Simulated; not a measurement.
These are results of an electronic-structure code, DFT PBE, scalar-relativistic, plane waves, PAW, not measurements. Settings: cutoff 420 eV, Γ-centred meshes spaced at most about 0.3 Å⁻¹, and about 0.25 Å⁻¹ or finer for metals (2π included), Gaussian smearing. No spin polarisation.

Temperature and zero-point effects are left out.

Problem. Order these relaxed structures of Ti4N3O by energy, lowest first, with the energy over the lowest of them.
A.

```
Ti N O
1.0
     5.78211    0.00000    0.00000
    -2.89105    5.00745    0.00000
     0.00000    0.00000    2.71859
Ti N O
4 3 1
Direct
  0.00000 0.00000 0.00000
  0.01220 0.50610 0.00000
  0.49390 0.98780 0.00000
  0.49390 0.50610 0.00000
  0.66582 0.83291 0.50000
  0.16709 0.83291 0.50000
  0.16709 0.33418 0.50000
  0.66667 0.33333 0.50000
```

B.

```
Ti N O
1.0
     4.25450    0.00000    0.00000
     0.00000    4.25450    0.00000
     0.00000    0.00000    4.25450
Ti N O
4 3 1
Direct
  0.00000 0.00000 0.00000
  0.50000 0.00000 0.50000
  0.00000 0.50000 0.50000
  0.50000 0.50000 0.00000
  0.00000 0.50000 0.00000
  0.50000 0.00000 0.00000
  0.00000 0.00000 0.50000
  0.50000 0.50000 0.50000
```

Solution. B (0 meV/atom), A (200 meV/atom). Forms: B Pm-3m; A P-6m2. Counting N or O atoms around Ti (for each partner element, those within 1.25 times its shortest distance or 1.15 times the sum of covalent radii, where it is the nearest in units of that sum or under 1.3): B has Ti 6; A has Ti 6. Both come from invented guesses. The lowest form computed isn't among them: it has N and O ordered on rock salt sites, space group P4/mmm (No. 123), 9.7 Å³/atom and lies 6 meV/atom below the best shown.

Cells relaxed within their symmetry can be saddle points. Some structure types and database cells were kept out of the candidates from the start, so a known form may be missing.
